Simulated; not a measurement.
Structure: an ordered 8-atom cell of AlGaAs2 on the zincblende lattice (R3m), at its r2SCAN minimum. Space group R3m (No. 160), trigonal; a = 4.013 Å, c = 39.272 Å in the conventional setting, 22.82 Å³ an atom. Al is surrounded by 4 As at 2.46 Å; Al is surrounded by 4 As at 2.45–2.46 Å; Ga is surrounded by 4 As at 2.46 Å; Ga is surrounded by 4 As at 2.45–2.46 Å; As is surrounded by 4 Al at 2.46 Å; As is surrounded by 3 Al at 2.45 Å and 1 Ga at 2.46 Å; As is surrounded by 4 Ga at 2.45–2.46 Å; As is surrounded by 1 Al at 2.46 Å and 3 Ga at 2.46 Å.

```cif
data_structure
_symmetry_space_group_name_H-M 'R3m:H'
_symmetry_Int_Tables_number 160
_cell_length_a 4.0130
_cell_length_b 4.0130
_cell_length_c 39.2723
_cell_angle_alpha 90.000
_cell_angle_beta 90.000
_cell_angle_gamma 120.000
_cell_volume 547.71
loop_
_atom_site_label
_atom_site_type_symbol
_atom_site_symmetry_multiplicity
_atom_site_Wyckoff_symbol
_atom_site_fract_x
_atom_site_fract_y
_atom_site_fract_z
_atom_site_occupancy
Al1 Al 3 a 0.00000 0.00000 0.00002 1
Al2 Al 3 a 0.66667 0.33333 0.08349 1
Ga1 Ga 3 a 0.33333 0.66667 0.16672 1
Ga2 Ga 3 a 0.00000 0.00000 0.24987 1
As1 As 3 a 0.66667 0.33333 0.02082 1
As2 As 3 a 0.33333 0.66667 0.10413 1
As3 As 3 a 0.00000 0.00000 0.18748 1
As4 As 3 a 0.66667 0.33333 0.27080 1
```

4 runs of the program on this cell differ in the functional (and in the settings that go with it). Levels are in eV from each run's valence top; v1 is the last filled band, c1 the first empty one.

Run A, mean stress +0.5 GPa (compression positive):
```
point     v4     v3     v2     v1    c1    c2
    Γ  -0.64  -0.01   0.00   0.00  1.89  2.10
    T  -0.40  -0.40  -0.10  -0.10  2.11  2.38
   H₂  -2.30  -2.28  -2.03  -1.99  3.09  3.35
```

Run B, mean stress +2.3 GPa (compression positive):
```
point     v4     v3     v2     v1    c1    c2
    Γ  -0.59  -0.04   0.00   0.00  0.99  1.30
    T  -0.37  -0.37  -0.09  -0.09  1.30  1.55
   H₂  -2.14  -2.13  -1.88  -1.85  2.37  2.64
```

Run C, mean stress +0.4 GPa (compression positive):
```
point     v4     v3     v2     v1    c1    c2
    Γ  -0.67  -0.02  -0.02   0.00  2.50  2.75
    T  -0.43  -0.43  -0.12  -0.12  2.76  3.02
   H₂  -2.36  -2.34  -2.08  -2.04  3.74  4.00
```

Run D, mean stress 0.0 GPa (compression positive):
```
point     v4     v3     v2     v1    c1    c2
    Γ  -0.61  -0.04   0.00   0.00  1.48  1.69
    T  -0.38  -0.38  -0.09  -0.09  1.69  1.95
   H₂  -2.21  -2.19  -1.95  -1.92  2.72  3.01
```

**Question.** Match the runs to PBE, r2SCAN, HSE06, PBE0.

**Answer.** A is HSE06, B is PBE, C is PBE0, D is r2SCAN. In order of the gap: PBE 0.99, r2SCAN 1.48, HSE06 1.89, PBE0 2.50 eV. The stress vanishes for r2SCAN, which relaxed the cell.

(Calculated; spin-unpolarised; the phase may be known or hypothetical.)

The runs are scalar-relativistic, without spin-orbit coupling.

The program warns that its thresholds are loose for a hybrid's stress.

Wall-clock times with 8 atoms in the input: PBE band structure, 21 s; r2SCAN single point, 33 s; r2SCAN relaxation, 62 s; PBE relaxation, 81 s; PBE0 single point, 3.8 min; HSE06 single point, 3.8 min. They ran on 4 threads of Arm Neoverse V2. Launch command: `dft run input.yaml --threads 4 --pin off --max-ram 6451MiB --backend cpu --events-out ev --progress --plain --runs-dir out`. This isn't a like-for-like benchmark. The hosts were shared, so the times are rough. The program was a development build.
